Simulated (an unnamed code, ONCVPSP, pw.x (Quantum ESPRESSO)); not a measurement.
**What a changed setting does to a pw.x run (diamond Ir)**

Potential: optimised norm-conserving Vanderbilt (ONCV), ONCVPSP 4.0.1, PBE; core [Kr] 4d10 4f14, reference 5s2 5p6 5d7 6s2; waves: 5s+6s: rc 1.85 bohr, ncon 4, nbas 8, qcut 6.7 1/bohr, 2 projectors; 5p: rc 1.55 bohr, ncon 4, nbas 9, qcut 7.9 1/bohr, 2 projectors, debl 3.1 Ha; 5d: rc 1.55 bohr, ncon 4, nbas 9, qcut 7.9 1/bohr, local; local part: the d channel; core correction: none.

The reference run (k-mesh 8³, cutoffs 65/260 Ry, Fermi–Dirac 0.01 Ry, mixing_beta 0.4, conv_thr 1e-9, no spin) gives -1.16 GPa at 21.558 Å³/atom, where all-electron LAPW gives 0.45 GPa. This run, with its own iteration cap, changes ecutwfc (ecutrho with it) to 8, a wrong or extreme entry chosen on purpose.

```
&control
  calculation='scf', prefix='x', pseudo_dir='./', outdir='./tmp', tstress=.true., disk_io='none'
/
&system
  ibrav=0, nat=2, ntyp=1, ecutwfc=8, ecutrho=32, nbnd=27,
  occupations='smearing', smearing='fd', degauss=0.01
/
&electrons
  conv_thr=1e-09, mixing_beta=0.4, electron_maxstep=70
/
ATOMIC_SPECIES
Ir 1.0 Ir.UPF
CELL_PARAMETERS angstrom
  0.00000000 2.78314707 2.78314707
  2.78314707 0.00000000 2.78314707
  2.78314707 2.78314707 0.00000000
ATOMIC_POSITIONS crystal
Ir 0.0000 0.0000 0.0000
Ir 0.2500 0.2500 0.2500
K_POINTS automatic
8 8 8 0 0 0
```

```bash
pw.x < Ir.scf.in > Ir.scf.out
```

Problem. How does the run end?

Solution. It converges in 10 iterations; the free energy moves by +231.56 eV/atom and the pressure by -2317.33 GPa. The result is not a property of the crystal.

```
Message from routine setup:
     using ibrav=0 with symmetry is DISCOURAGED, use correct ibrav instead
     lattice parameter (alat)  =       7.4379  a.u.
     unit-cell volume          =     290.9612 (a.u.)^3
     number of electrons       =        34.00
     number of Kohn-Sham states=           27
     kinetic-energy cutoff     =       8.0000  Ry
     charge density cutoff     =      32.0000  Ry
     scf convergence threshold =      1.0E-09
     Exchange-correlation= PBE
     number of k points=    29  Fermi-Dirac smearing, width (Ry)=  0.0100
     negative rho (up, down):  1.624E-02 0.000E+00
     iteration #  1     ecut=     8.00 Ry     beta= 0.40
     total energy              =    -391.44871329 Ry
     estimated scf accuracy    <      17.17572391 Ry
     iteration #  2     ecut=     8.00 Ry     beta= 0.40
     total energy              =    -389.54756340 Ry
     estimated scf accuracy    <       4.09429468 Ry
     iteration #  3     ecut=     8.00 Ry     beta= 0.40
     total energy              =    -389.68083321 Ry
     estimated scf accuracy    <       0.30752811 Ry
     iteration #  4     ecut=     8.00 Ry     beta= 0.40
     total energy              =    -389.69673160 Ry
     estimated scf accuracy    <       0.01033112 Ry
     iteration #  5     ecut=     8.00 Ry     beta= 0.40
     total energy              =    -389.69750842 Ry
     estimated scf accuracy    <       0.00067984 Ry
     iteration #  6     ecut=     8.00 Ry     beta= 0.40
     total energy              =    -389.69753653 Ry
     estimated scf accuracy    <       0.00003391 Ry
     iteration #  7     ecut=     8.00 Ry     beta= 0.40
     total energy              =    -389.69754340 Ry
     estimated scf accuracy    <       0.00000107 Ry
     iteration #  8     ecut=     8.00 Ry     beta= 0.40
     total energy              =    -389.69754355 Ry
     estimated scf accuracy    <       0.00000008 Ry
     iteration #  9     ecut=     8.00 Ry     beta= 0.40
     total energy              =    -389.69754356 Ry
     estimated scf accuracy    <          1.1E-09 Ry
     iteration # 10     ecut=     8.00 Ry     beta= 0.40
     the Fermi energy is    20.4143 ev
!    total energy              =    -389.69754356 Ry
     estimated scf accuracy    <          2.2E-10 Ry
     smearing contrib. (-TS)   =      -0.00910668 Ry
     The total energy is F=E-TS. E is the sum of the following terms:
     one-electron contribution =    -116.77573344 Ry
     hartree contribution      =      59.09362079 Ry
     xc contribution           =     -36.00508824 Ry
     ewald contribution        =    -296.00123600 Ry
     convergence has been achieved in  10 iterations
          total   stress  (Ry/bohr**3)                   (kbar)     P=   -23184.92
     Message from routine punch:
     Nothing written, as per user request (disk_io='none')
```

The run took about 1.7 s on one core of a shared host (Intel(R) Xeon(R) 6975P-C, 96 threads, 744 GiB, load 54).

The version of Quantum ESPRESSO was 7.5.
